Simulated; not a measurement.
Level of theory: DFT PBE, scalar-relativistic, plane waves, PAW. All cells share a 420 eV cutoff and Γ-centred k meshes spaced at most about 0.3 Å⁻¹ (about 0.25 or finer for metals, 2π included). No spin polarisation.

These are static total energies at zero pressure.

Two forms of ZrTi2N3 were relaxed alike.

A.

```yaml
crystal:
  lattice:
    - [3.09160, 0.00000, 0.00000]
    - [-1.54580, 2.67740, 0.00000]
    - [0.00000, 0.00000, 7.56348]
  atoms:
    - { symbol: Zr, position: [0.00000, 0.00000, 0.00000] }
    - { symbol: Ti, position: [0.33333, 0.66667, 0.65861] }
    - { symbol: Ti, position: [0.66667, 0.33333, 0.34139] }
    - { symbol: N, position: [0.66667, 0.33333, 0.81716] }
    - { symbol: N, position: [0.00000, 0.00000, 0.50000] }
    - { symbol: N, position: [0.33333, 0.66667, 0.18284] }
```

B.

```yaml
crystal:
  lattice:
    - [-1.55411, 1.55411, 6.57159]
    - [1.55411, -1.55411, 6.57159]
    - [1.55411, 1.55411, -6.57159]
  atoms:
    - { symbol: Zr, position: [0.00000, 0.00000, 0.00000] }
    - { symbol: Ti, position: [0.67375, 0.67375, 0.00000] }
    - { symbol: Ti, position: [0.32625, 0.32625, 0.00000] }
    - { symbol: N, position: [0.16979, 0.16979, 0.00000] }
    - { symbol: N, position: [0.83021, 0.83021, 0.00000] }
    - { symbol: N, position: [0.50000, 0.50000, 0.00000] }
```

Question: Which placement of the atoms is lower in energy, and by how much?

Answer: A is lower, by 12 meV/atom. The two share one framework of sites and differ in which element sits where. A has Zr and Ti ordered on rock salt sites, space group P-3m1 (No. 164), 10.4 Å³/atom and no gap on its mesh; B has Zr and Ti ordered on rock salt sites, space group I4/mmm (No. 139), 10.6 Å³/atom and no gap. Counting N atoms around Ti and Zr (those within 1.25 times the shortest such distance or 1.15 times the sum of covalent radii), A and B both have Zr 6, Ti 6. Both come from invented guesses. Shaken at random and relaxed again, A came back.

For metals, differences of a few meV/atom aren't resolved. Cells without such a test can be saddle points.
